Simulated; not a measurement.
Theory: DFT PBE, scalar-relativistic, plane waves, PAW. All cells share a 420 eV cutoff and Γ-centred k meshes spaced about 0.3 Å⁻¹ or finer (0.25 for metals, 2π included). No spin polarisation.

These are static total energies at zero pressure.

Compare these two cells of BiS7, each relaxed at this level.

A.

Space group P4/m (No. 83). a = 5.702 Å, b = 5.702 Å, c = 5.662 Å, α = 90.00°, β = 90.00°, γ = 90.00°
```csv
atom,site,symmetry,x,y,z
Bi,1b,4/m..,0.0000,0.0000,0.5000
S,4j,m..,0.5481,0.2456,0.0000
S,2f,2/m..,0.0000,0.5000,0.5000
S,1a,4/m..,0.0000,0.0000,0.0000
```

B.

Space group P-3m1 (No. 164). a = 6.741 Å, b = 6.741 Å, c = 5.031 Å, α = 90.00°, β = 90.00°, γ = 120.00°
```
atom  site  symmetry       x       y       z
  Bi    1b      -3m. 0.0000  0.0000  0.5000
   S    6i       .m. 0.5111  0.4889  0.1878
   S    1a      -3m. 0.0000  0.0000  0.0000
```

**Question.** Which would you expect to be lower, and how large is the difference?

**Answer.** B is lower, by 40 meV/atom. A has space group P4/m (No. 83), 23.0 Å³/atom and no gap on its mesh; B has space group P-3m1 (No. 164), 24.8 Å³/atom and no gap. Counting S atoms around Bi (those within 1.25 times the shortest such distance or 1.15 times the sum of covalent radii), A has Bi 6 and B has Bi 2. A holds S–S units of three or more atoms (shortest 2.09 Å); B holds S–S pairs (shortest 1.91 Å). Even the lower one lies +0.34 eV/atom against the reference forms of the elements (uncorrected), so neither is stable at this level. In A, Bi has 6 S at 2.83–2.85 Å; S on a site of symmetry m is surrounded by 2 S at 2.09 Å, 3 S at 2.85–2.95 Å, 2 S at 3.17 Å and 1 S at 3.42 Å; around S on a site of symmetry 2/m lie 2 Bi at 2.85 Å and 4 S at 3.17 Å; 1 more site not described. In B, Bi is surrounded by 2 S at 2.52 Å; S on a site of symmetry m is surrounded by 1 S at 1.91 Å; S on a site of symmetry -3m is surrounded by 2 Bi at 2.52 Å. Both come from trial cells of a structure search, whose lowest cell (P1, 34.3 Å³/atom) lies 290 meV/atom below the lower of the two.

Weakly bound directions are ill-defined at this level, which has no dispersion term (P-3m1), and this can change margins and order among such cells. Spin–orbit coupling, which can matter for Bi, is left out. In P4/m, P-3m1 an odd number of electrons in the primitive cell allows no gap without spin; a larger cell or a magnetic state could open one. Cells relaxed within their symmetry can be saddle points. Some candidate types were left out of the draw beforehand, so a known form may be missing.

Timing: 3 of the runs behind this (PBE cell relaxation; inputs of 8 atoms) took 1.9 to 7.7 min of wall time each, on 1 to 4 threads of Intel Xeon at 2.7 GHz. Launch command of the longest: `dft run input.yaml --threads 4 --pin off --max-ram 10240MiB --backend cpu --events-out ev --progress --plain --runs-dir out`. The hosts were shared with other jobs. The program was a development build.
